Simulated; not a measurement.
## GePd: the effect of functional

The system is GePd.

```
CELL_PARAMETERS angstrom
3.17167 0.00000 0.00000
0.00000 3.17167 0.00000
0.00000 0.00000 3.17167
ATOMIC_POSITIONS crystal
Ge 0.00000 0.00000 0.00000
Pd 0.50000 0.50000 0.50000
```

The cell was built by a generator and needn't be a form met in nature.

Alike in all runs:

| Item | Value |
| --- | --- |
| Program | unnamed code |
| Task | band structure |
| Potentials or basis | built-in PAW |
| Cutoff | 420 eV (not typed: the program's choice for these potentials) |
| k mesh | 8 × 8 × 8 |
| Occupations | fermi-dirac, width 0.05 eV |
| Spin | no spin polarisation |

```csv
functional,pressure (GPa)
LDA,?
PBEsol,-6.1
RPBE,3.4
revPBE,2.5
BLYP,9.3
```

Question: What does the run with functional LDA give?

Answer: Pressure -9.6 GPa.

Caveats: the PAW data sets come from PBE, with cores solved anew for the run's functional, which leaves a small shift of forces and pressure.

Runs at the PBE level aren't shown here.

Run times: 5 timed runs behind this (inputs of 2 atoms) took 1.3 to 1.6 s of wall time each (median 1.4 s), on 2 threads of Arm Neoverse V2. The hosts were shared with other jobs. The program was a development build.
